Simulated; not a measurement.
# Si chain started as a strip of triangles: one chain at several levels of theory, part 3 of 4

How many channels does the Si chain started as a strip of triangles carry, and how sure is the answer?

DFT PBE, plane waves, PAW; relaxation of a chain's period (the session's first sound run).

So far, conductance of the lead as this run defines it (G₀): step 3 (the wire at its relaxed period, level PBE, cutoff 420 eV) 4.00; step 5 (RPBE, another cell, k-mesh 1×1×32) 4.00.

## 7. Bands of the perfect wire, level r2SCAN, cutoff 500 eV

This step: DFT r2SCAN, plane waves, PAW; channels and complex bands of a perfect chain.

The channels are counted again under r2SCAN, at the period that it gave. Its window is narrower, to save time.

Contents of input.yaml:

```yaml
crystal:
  lattice:
    - [9.0, 0.0, 0.0]
    - [0.0, 7.5, 0.0]
    - [0.0, 0.0, 2.4738243658]
  atoms:
    - { symbol: Si, position: [0.3856233, 0.5, 0.0] }
    - { symbol: Si, position: [0.6143767, 0.5, 0.5] }
kpoints:
  mp_grid: { grid: [1, 1, 33] }
  band_path: { path: ["Γ", Z], npoints: 60 }
scf:
  occupations: { method: fermi_dirac, width: 0.05 }
hamiltonian:
  xc: r2scan
output:
  transmission:
    e_range: [-0.7, 0.7]
    de: 0.035
    kmesh: [1, 1]
    reduced_basis: true
    leads: [[0, 0]]
  dos: { projected: true, e_range: [-6, 4] }
```

Started as:

```bash
$ dft run input.yaml --threads 4 --pin off --max-ram 8192MiB --backend cpu --events-out ev --progress --plain --runs-dir out
```

Numbers of over 12 decimals in the logs are rounded to 6 here.

What it wrote:

```text
[...]
Crystal: 2 atoms, lattice volume = 166.983 Å³
Basis set: ecut = 500 eV, 4263 PW (Γ), exchange–correlation on 288×240×80 points (64 copies of the dense FFT grid, shifted against one another)
Bands: 8, of which v1, the nominal top of the filled ones, is band 4 counted from 1 (3 counted from 0)
Symmetry: 8 space group operations
[...]
k-points: 17 of 33
[...]
Fermi energy:    -1.756318 eV
[...]
--- Band table (eV; the first three rows and the last of 17) ---
[...]
--- Transmission ---
  basis      : 711 plane waves across, 4 finite elements along
  points     : 1, standing for a mesh of 1 x 1
[...]
crystal 0  : Si2, at the sites [0, 0], period 2.4738 Å: whole cells are its period
[...]
filled         : 28.0 meV over the level at which it is neutral
    channels       : 4.000000e0 a spin
[...]
[key lines of the parts left out:]
SCF converged after 7 iterations
Free energy (F): -1275.224788 eV
```

Elapsed: 24 s, on 4 threads of Arm Neoverse V1, shared host; peak memory 0.88 GiB.

Open channels of the lead, one spin against energy, zero at the Fermi level:

energy (eV), open channels of the lead, one spin and a bar from the least value:
```
   -0.700       4.00 ###############
   -0.665       4.00 ###############
   -0.595       4.00 ###############
   -0.560       4.00 ###############
   -0.490       4.00 ###############
   -0.455       4.00 ###############
   -0.420       4.00 ###############
   -0.350       4.00 ###############
   -0.315       4.00 ###############
   -0.280       4.00 ###############
   -0.210       4.00 ###############
   -0.175       4.00 ###############
   -0.105       4.00 ###############
   -0.070       4.00 ###############
   -0.035       4.00 ###############
    0.000       4.00 ###############
    0.035       4.00 ###############
    0.070       4.00 ###############
    0.105       4.00 ###############
    0.175       4.00 ###############
    0.210       4.00 ###############
    0.280       5.00 ##############################
    0.315       5.00 ##############################
    0.350       5.00 ##############################
    0.420       5.00 ##############################
    0.455       5.00 ##############################
    0.490       5.00 ##############################
    0.560       3.00 
    0.595       3.00 
    0.665       3.00 
    0.700       3.00
```

At the computed energy nearest the Fermi level there are 4 channels a spin, and the thermal average gives 4.00 G₀.

## 8. Relaxation of atoms and period

This step: DFT PBEsol, plane waves, PAW; relaxation of a chain's period.

The relaxation is repeated under another functional. PBEsol weakens PBE's gradient terms and usually lands between LDA and PBE.

Contents of input.yaml:

```yaml
crystal:
  lattice:
    - [9.0, 0.0, 0.0]
    - [0.0, 7.5, 0.0]
    - [0.0, 0.0, 2.17227]
  atoms:
    - { symbol: Si, position: [0.396893333, 0.5, 0.0], spin: 0.3 }
    - { symbol: Si, position: [0.603106667, 0.5, 0.5], spin: 0.3 }
magnetization:
  spin_polarized: true
kpoints:
  mp_grid: { grid: [1, 1, 37] }
scf:
  occupations: { method: fermi_dirac, width: 0.05 }
hamiltonian:
  xc: pbesol
relax:
  cell: { fix: [a, b, alpha, beta, gamma] }
  max_steps: 60
```

What it wrote:

```text
[...]
Crystal: 2 atoms, lattice volume = 146.628 Å³
Basis set: ecut = 420 eV, 2909 PW (Γ), exchange–correlation on 128×108×30 points (8 copies of the dense FFT grid, shifted against one another)
Bands: 9, of which v1, the nominal top of the filled ones, is band 4 counted from 1 (3 counted from 0)
Symmetry: 8 space group operations
[...]
0.000000      -0.000000      -0.002442
  P = ⅓ Tr σ = -0.0249 GPa (-0.249 kbar)
--- Relaxed structure (12 steps of the walk, 11 accepted, 2 SCFs on fresh bases) ---
[...]
cell:  # Å, volume = 167.0561 Å³
    - [9.0, 0.0, 0.0]
    - [0.0, 7.5, 0.0]
    - [0.0, 0.0, 2.474905]
  atoms:
    - { symbol: Si, position: [0.384960, 0.500000, 0.0] }
    - { symbol: Si, position: [0.615040, 0.500000, 0.500000] }
[key lines of the parts left out:]
SCF converged after 4 iterations
Magnetization: -0.0000 μB (4.0000 up, 4.0000 down)
Free energy (F): -1240.271140 eV
Fermi energy:    -1.742108 eV
```

It took 20 s on 4 threads; peak memory 0.41 GiB; 74 s of CPU time.

Step by step:

```tsv
step	energy less that of the first step (eV)	largest force component (eV/Å)	pressure (GPa)	volume (Å³)
1	0.0000	4.3615	7.12	146.63
2	-0.7366	1.9287	3.18	152.98
3	-0.9825	0.5320	1.14	158.03
4	-1.0201	0.0355	0.12	161.76
5	-1.0215	0.0480	0.06	162.43
6	-1.0239	0.4244	-0.72	169.61
7	-1.0278	0.2682	0.02	164.17
8	-1.0409	0.1488	0.04	165.74
9	-1.0344	0.2627	-0.16	168.98
10	-1.0437	0.0442	-0.04	167.20
11	-1.0439	0.0019	-0.03	166.92
12*	-1.0480	0.0033	-0.01	166.92
13	-1.0481	0.0014	-0.02	167.06
14*	-1.0481	0.0014	-0.02	167.06
```

Relaxation steps marked * repeat the geometry before them on a plane-wave basis chosen anew for their cell, so energy and pressure can jump there. Relaxation step 9 was tried and not accepted.

The run keeps the 8 symmetry operations that it works with, so distortions that break them were not tested.

```tsv
cell as run	before	after	change
c (Å)	2.172	2.475	+13.9 %
```

The atoms that moved most (Å, along periodic axes as changes of fractional coordinates times the final cell, across vacuum about the mean position):

```tsv
atom	dx	dy	dz	length
Si1	-0.107	0.000	0.000	0.107
Si2	0.107	0.000	0.000	0.107
```

Final coordinates:

```xyz
2
Lattice="9.0000 0.0000 0.0000 0.0000 7.5000 0.0000 0.0000 0.0000 2.4749" Properties=species:S:1:pos:R:3
Si    3.4646    3.7500    0.0000
Si    5.5354    3.7500    1.2375
```

The cell's length comes to 2.475 Å, -0.6 % against the first run, with no moment. That is +14 % against the start, more than a small adjustment.

The cell grew by 13.9 % in its periodic edges. First to last step the energy falls by 1.048 eV, across changes of basis; the largest move, 0.11 Å, is that of Si1 and 1 other atom alike.

## 9. The wire at its relaxed period, level PBEsol, cutoff 420 eV

This step: DFT PBEsol, plane waves, PAW; channels and complex bands of a perfect chain.

The channels are counted again under PBEsol, at the period that it gave.

Contents of input.yaml:

```yaml
crystal:
  lattice:
    - [9.0, 0.0, 0.0]
    - [0.0, 7.5, 0.0]
    - [0.0, 0.0, 2.4749045264]
  atoms:
    - { symbol: Si, position: [0.384960395, 0.5, 0.0] }
    - { symbol: Si, position: [0.615039605, 0.5, 0.5] }
kpoints:
  mp_grid: { grid: [1, 1, 33] }
  band_path: { path: ["Γ", Z], npoints: 60 }
scf:
  occupations: { method: fermi_dirac, width: 0.05 }
hamiltonian:
  xc: pbesol
output:
  transmission:
    e_range: [-2, 2]
    de: 0.035
    kmesh: [1, 1]
    reduced_basis: true
    leads: [[0, 0]]
  dos: { projected: true, e_range: [-6, 4] }
```

What it wrote:

```text
[...]
Crystal: 2 atoms, lattice volume = 167.056 Å³
Basis set: ecut = 420 eV, 3263 PW (Γ)
Bands: 8, of which v1, the nominal top of the filled ones, is band 4 counted from 1 (3 counted from 0)
Symmetry: 8 space group operations
[...]
k-points: 17 of 33
[...]
Fermi energy:    -1.748660 eV
[...]
--- Band table (eV; the first three rows and the last of 17) ---
[...]
--- Transmission ---
  basis      : 595 plane waves across, 4 finite elements along
  points     : 1, standing for a mesh of 1 x 1
[...]
crystal 0  : Si2, at the sites [0, 0], period 2.4749 Å: whole cells are its period
[...]
filled         : 12.0 meV over the level at which it is neutral
    channels       : 4.000000e0 a spin
[...]
[key lines of the parts left out:]
SCF converged after 6 iterations
Free energy (F): -1240.268795 eV
```

Wall time 26 s (4 threads); peak memory 0.6 GiB.

Table of open channels of the lead, one spin by energy, zero at the Fermi level:

```tsv
energy (eV)	open channels of the lead, one spin
-2.000	4
-1.895	4
-1.790	4
-1.685	4
-1.615	4
-1.510	4
-1.405	4
-1.300	4
-1.195	4
-1.090	4
-0.985	4
-0.915	4
-0.810	4
-0.705	4
-0.600	4
-0.495	4
-0.390	4
-0.285	4
-0.215	4
-0.110	4
-0.005	4
0.100	4
0.205	5
0.310	5
0.415	5
0.485	3
0.590	3
0.695	3
0.800	3
0.905	3
1.010	3
1.115	3
1.185	3
1.290	3
1.395	5
1.500	5
1.605	5
1.710	5
1.815	5
1.885	5
```

At the computed energy nearest the Fermi level there are 4 channels a spin, and the thermal average gives 4.00 G₀.

## 10. Comparing the runs

Times are for 4 threads of Arm Neoverse V1, shared host. The runs compared:

```tsv
no.	level	conductance of the lead as this run defines it (G₀)	time	memory (GiB)
1	PBE	4.000	23 s	0.6
2	RPBE	4.000	24 s	0.62
3	r2SCAN	4.000	24 s	0.88
4	PBEsol	4.000	26 s	0.6
```

## 11. The relaxed wire, cutoff 390 eV

This step: DFT PBE, plane waves, PAW (JTH); relaxation of a chain's period.

The same functional on other atomic datasets tests how far the result hangs on the treatment of the cores. Against the first PBE run of this kind, the cutoff is 390 eV against 420.

Contents of input.yaml:

```yaml
crystal:
  lattice:
    - [9.0, 0.0, 0.0]
    - [0.0, 7.5, 0.0]
    - [0.0, 0.0, 2.17227]
  atoms:
    - { symbol: Si, position: [0.396893333, 0.5, 0.0], spin: 0.3 }
    - { symbol: Si, position: [0.603106667, 0.5, 0.5], spin: 0.3 }
magnetization:
  spin_polarized: true
kpoints:
  mp_grid: { grid: [1, 1, 37] }
scf:
  occupations: { method: fermi_dirac, width: 0.05 }
hamiltonian:
  xc: pbe
  pseudopotentials: { kind: paw, source: jth }
relax:
  cell: { fix: [a, b, alpha, beta, gamma] }
  max_steps: 60
```

What it wrote:

```text
[...]
0.000000       0.159476       0.000000
        0.000000       0.000000      -0.009303
  P = ⅓ Tr σ = -0.0309 GPa (-0.309 kbar)
--- Relaxed structure (9 steps of the walk, 8 accepted, 1 SCFs on fresh bases) ---
[...]
cell:  # Å, volume = 168.2224 Å³
    - [9.0, 0.0, 0.0]
    - [0.0, 7.5, 0.0]
    - [0.0, 0.0, 2.492184]
  atoms:
    - { symbol: Si, position: [0.384417, 0.5, 0.0] }
    - { symbol: Si, position: [0.615583, 0.5, 0.5] }
[key lines of the parts left out:]
SCF converged after 7 iterations
Magnetization: -0.0000 μB (4.0000 up, 4.0000 down)
Free energy (F): -1268.935380 eV
Fermi energy:    -1.770359 eV
```

Run time: 17 s. Hardware: 4 threads; peak memory 0.43 GiB.

The cell's length comes to 2.492 Å, +0.1 % against the first run, with no moment. That is +15 % against the start, more than a small adjustment.

## 12. Relaxing the period

This step: DFT PBE, plane waves, PAW; relaxation of a chain's period.

No moment formed, so a run without spin should agree; this checks it and saves time.

input.yaml, the sections that differ from step 11:

```yaml
crystal:
  lattice:
    - [9.0, 0.0, 0.0]
    - [0.0, 7.5, 0.0]
    - [0.0, 0.0, 2.17227]
  atoms:
    - { symbol: Si, position: [0.396893333, 0.5, 0.0] }
    - { symbol: Si, position: [0.603106667, 0.5, 0.5] }
hamiltonian:
  xc: pbe
# kpoints, scf, relax: as in step 11
# magnetization: removed
```

What it wrote:

```text
[...]
Crystal: 2 atoms, lattice volume = 146.628 Å³
Basis set: ecut = 420 eV, 2909 PW (Γ), exchange–correlation on 128×108×30 points (8 copies of the dense FFT grid, shifted against one another)
Bands: 8, of which v1, the nominal top of the filled ones, is band 4 counted from 1 (3 counted from 0)
Symmetry: 8 space group operations
[...]
k-points: 19 of 37
[...]
-0.244574       0.000000       0.000000
        0.000000       0.159696       0.000000
        0.000000       0.000000       0.041676
  P = ⅓ Tr σ = -0.0144 GPa (-0.144 kbar)
--- Relaxed structure (9 steps of the walk, 8 accepted, 1 SCFs on fresh bases) ---
[...]
cell:  # Å, volume = 168.0774 Å³
    - [9.0, 0.0, 0.0]
    - [0.0, 7.5, 0.0]
    - [0.0, 0.0, 2.490035]
  atoms:
    - { symbol: Si, position: [0.384340, 0.5, 0.0] }
    - { symbol: Si, position: [0.615660, 0.5, 0.5] }
[key lines of the parts left out:]
SCF converged after 6 iterations
Free energy (F): -1269.097585 eV
Fermi energy:    -1.769482 eV
```

The job ended after 5.2 s (4 threads; peak memory 0.38 GiB; 19 s of CPU time).

The cell's length comes to 2.490 Å, -0.0 % against the first run, with spin left out. That is +15 % against the start, more than a small adjustment.

## 13. The series together

Times are for 4 threads of Arm Neoverse V1, shared host. Results by setting:

```tsv
no.	level	cell length along the wire (Å)	time	memory (GiB)
1	PBE	2.490	13 s	0.41
2	RPBE	2.505	15 s	0.41
3	r2SCAN	2.474	92 s	0.82
4	PBEsol	2.475	20 s	0.41
5	PBE, JTH files	2.492	17 s	0.43
6	PBE, no spin	2.490	5.2 s	0.38
```

## 14. Two-component spinors

This step: DFT PBE, plane waves, fully relativistic PAW; channels of a perfect chain with spin-orbit coupling.

Spin-orbit coupling mixes the spins and splits bands that cross or touch without it, so it can open or close channels. Fully relativistic datasets take the place of the scalar ones. The window is narrow, since spinor matrices are twice as large.

Contents of input.yaml:

```yaml
crystal:
  lattice:
    - [9.0, 0.0, 0.0]
    - [0.0, 7.5, 0.0]
    - [0.0, 0.0, 2.4900367296]
  atoms:
    - { symbol: Si, position: [0.384339543, 0.5, 0.0] }
    - { symbol: Si, position: [0.615660457, 0.5, 0.5] }
kpoints:
  mp_grid: { grid: [1, 1, 33] }
  band_path: { path: ["Γ", Z], npoints: 60 }
scf:
  occupations: { method: fermi_dirac, width: 0.05 }
hamiltonian:
  xc: pbe
  pseudopotentials: { kind: paw_fr }
output:
  transmission:
    e_range: [-0.42, 0.42]
    de: 0.035
    kmesh: [1, 1]
    reduced_basis: false
    leads: [[0, 0]]
magnetization:
  noncollinear: true
  spin_orbit: true
```

What it wrote:

```text
[...]
non-collinear run that drives no moment, with spin-orbit: no starting moment large enough to seed its density (crystal.atoms[].spin), no starting occupations that ask for one, no magnetisation constraint and no magnetic field, so the semilocal B_xc is pinned to zero
Crystal: 2 atoms, lattice volume = 168.077 Å³
Basis set: ecut = 420 eV, 3291 PW (Γ)
Bands: 16, of which v1, the nominal top of the filled ones, is band 8 counted from 1 (7 counted from 0)
Symmetry: 8 space group operations + 8 with time reversal
[...]
k-points: 17 of 33
Projection manifold: j_resolved (fully-relativistic pseudo-atomic orbitals)
[...]
SCF iter   1: F=—  HF=-1269.532221 eV  |F-HF|=—  |Δ(HF+E_count)|=         —  Δρ=1.70e-2  dr2=1.30e0  dr2_m=0.00e0 (ungated)  ethr=3.10e-3  |M|=0.00e0 ∫|m|=0.00e0 μB  |m|>n=0.0e0 m-floor=0.0e0 τ_xc=0.0e0  β_m=1.00  ⟨swp⟩=9.6  Hψ=1220  notcnv=0  defer=6
[...]
spin=Noncollinear: LDOS preconditioning applied to the charge; magnetization (m_x, m_y, m_z) channels mix plain (no charge-response kernel on spin).
SCF iter   2: F=—  HF=-1269.306330 eV  |F-HF|=—  |Δ(HF+E_count)|=   2.26e-1  Δρ=1.36e-2  dr2=8.11e-1  dr2_m=0.00e0 (ungated)  ethr=3.10e-3  |M|=0.00e0 ∫|m|=0.00e0 μB  |m|>n=0.0e0 m-floor=0.0e0 τ_xc=0.0e0  β_m=0.80  ⟨swp⟩=4.9  Hψ=430  notcnv=0  defer=36
[...]
SCF iter   7: F=-1269.096358 eV  HF=-1269.096358 eV  |F-HF|=1.96e-9  |Δ(HF+E_count)|=   1.02e-7  Δρ=6.38e-7  dr2=4.75e-10  dr2_m=0.00e0 (ungated)  ethr=7.57e-10  |M|=0.00e0 ∫|m|=0.00e0 μB  |m|>n=0.0e0 m-floor=0.0e0 τ_xc=0.0e0  ⟨swp⟩=2.2  Hψ=446  notcnv=0
SCF 1 converged in 7 iterations: F = -1269.096358 eV  dr2 = 4.75e-10
[...]
transmission: 4 of 4 steps passed
SCF converged after 7 iterations
Magnetization: |M| = 0.0000 μB,  M = (+0.0000, +0.0000, +0.0000) μB
Absolute magnetization: 0.0000 μB (∫|m|)
  site 0: m = (+0.0000, +0.0000, +0.0000) μB, |m| = 0.0000 μB  (R = 1.00 Å)
  site 1: m = (+0.0000, +0.0000, +0.0000) μB, |m| = 0.0000 μB  (R = 1.00 Å)
Free energy (F): -1269.096358 eV
[...]
Internal energy: -1269.086101 eV  (E = F + TS)
E sigma→0 (E₀):  -1269.091230 eV
Entropy (-TS):   -0.010257 eV (-5.129 meV/atom)
Fermi energy:    -1.759145 eV
[...]
--- Band table (eV; the first three rows and the last of 17) ---
  k-point 0: bands = [... 4 lower, -4.6983, -4.6983, -4.2710, -4.2710, -1.5108, -1.5108, 1.1701, 1.1701, ... 4 higher]
  k-point 1: bands = [... 4 lower, -4.6777, -4.6777, -4.2510, -4.2510, -1.4910, -1.4910, 1.1915, 1.1915, ... 4 higher]
  k-point 2: bands = [... 4 lower, -4.6162, -4.6162, -4.1909, -4.1909, -1.4315, -1.4315, 1.2556, 1.2556, ... 4 higher]
  k-point 16: bands = [... 4 lower, -3.6761, -3.6761, -3.0439, -3.0439, 0.3399, 0.3399, 0.8686, 0.8686, ... 4 higher]
--- Transmission ---
  basis      : 595 plane waves across, 4 finite elements along
  points     : 1, standing for a mesh of 1 x 1
[...]
crystal 0  : Si2, at the sites [0, 0], period 2.4900 Å: whole cells are its period
[...]
filled         : 9.6 meV over the level at which it is neutral
    channels       : 8.000000e0 of both spins
[...]
```

Wall time 8.8 min (4 threads); peak memory 4.1 GiB; 31 min of CPU time.

This step gave:

```yaml
energy_at_zero_smearing: -1269.0912 eV
channels_at_the_energy_nearest_the_fermi_level_both_spins: 8
```

Open channels of the lead, both spins against energy, zero at the Fermi level:

energy (eV), open channels of the lead, both spins and a bar from the least value:
```
   -0.420        8.0 
   -0.385        8.0 
   -0.350        8.0 
   -0.315        8.0 
   -0.245        8.0 
   -0.210        8.0 
   -0.175        8.0 
   -0.140        8.0 
   -0.105        8.0 
   -0.070        8.0 
   -0.035        8.0 
    0.000        8.0 
    0.035        8.0 
    0.070        8.0 
    0.105        8.0 
    0.140        8.0 
    0.175        8.0 
    0.210        8.0 
    0.245        8.0 
    0.315       10.0 ##############################
    0.350       10.0 ##############################
    0.385       10.0 ##############################
    0.420       10.0 ##############################
```

The slowest values at each energy, most degenerate partners merged, listed up to 1.5 1/Å. Table of Im kz of the slowest decaying states by energy, zero at the Fermi level:

```tsv
energy (eV)	decay 1 (Å⁻¹)	decay 2 (Å⁻¹)	decay 3 (Å⁻¹)	decay 4 (Å⁻¹)
-0.420	0.443	0.945	1.05	1.11
-0.385	0.431	0.940	1.04	1.11
-0.350	0.419	0.935	1.04	1.10
-0.315	0.407	0.930	1.03	1.10
-0.280	0.394	0.925	1.03	1.09
-0.245	0.381	0.920	1.02	1.09
-0.210	0.367	0.915	1.02	1.08
-0.175	0.353	0.910	1.01	1.08
-0.140	0.338	0.905	1.01	1.08
-0.105	0.322	0.900	1.01	1.07
-0.070	0.306	0.895	1.00	1.07
-0.035	0.289	0.889	0.996	1.06
0.000	0.270	0.884	0.991	1.06
0.035	0.251	0.879	0.986	1.05
0.070	0.229	0.874	0.981	1.05
0.105	0.205	0.868	0.976	1.04
0.140	0.179	0.863	0.971	1.04
0.175	0.147	0.858	0.966	1.04
0.210	0.106	0.852	0.962	1.03
0.245	0.0312	0.847	0.957	1.03
0.280	0.841	0.952	1.02	1.12
0.315	0.836	0.946	1.02	1.11
0.350	0.830	0.941	1.01	1.11
0.385	0.825	0.936	1.01	1.10
0.420	0.819	0.931	1.00	1.10
```

(Part 3 of 4 ends here.)

[Logs are printed without paths, hosts, clocks, repeated set-up lines and the standing remarks that a program may print on its own settings, such as how far it seeks lower states.]

[Hosts, paths, dates, database ids (printed as entryN), source tags and the programs' standing remarks are cut or masked in the printed files.]
